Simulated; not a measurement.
A crystal relaxed with r2SCAN in a PAW code has space group R3m:H (No. 160) and a = 4.245 Å, c = 20.827 Å.

```csv
atom,site,x,y,z
Xx,3a,0.0000,0.0000,0.0007
Se,3a,0.3333,0.6667,0.1658
Cd,3a,0.3333,0.6667,0.0383
Cd,3a,0.6667,0.3333,0.2119
```

The r2SCAN gap is direct at Γ: 1.14 eV. PBE gives a direct gap of 0.68 eV at Γ. Meshes: r2SCAN 8×8×8, PBE 8×8×8.

Task: Which element is Xx?
A. Te
B. S
C. O

Result: B. Xx is S: Cd2SeS, ordered on the zincblende lattice (R3m) with 4 atoms a cell. S has 4 Cd at 2.54–2.57 Å; Se has 4 Cd at 2.63–2.66 Å; Cd has 3 S at 2.57 Å and 1 Se at 2.66 Å; Cd has 1 S at 2.54 Å and 3 Se at 2.63 Å.

(Calculated; spin-unpolarised; the phase may be known or hypothetical.)

Spin-orbit coupling is left out.

Cost: 4 timed runs behind this (inputs of 4 atoms) took 39 to 98 s of wall time each, on 2 threads of Arm Neoverse N1. The hosts were shared with other jobs. The program was a development build.
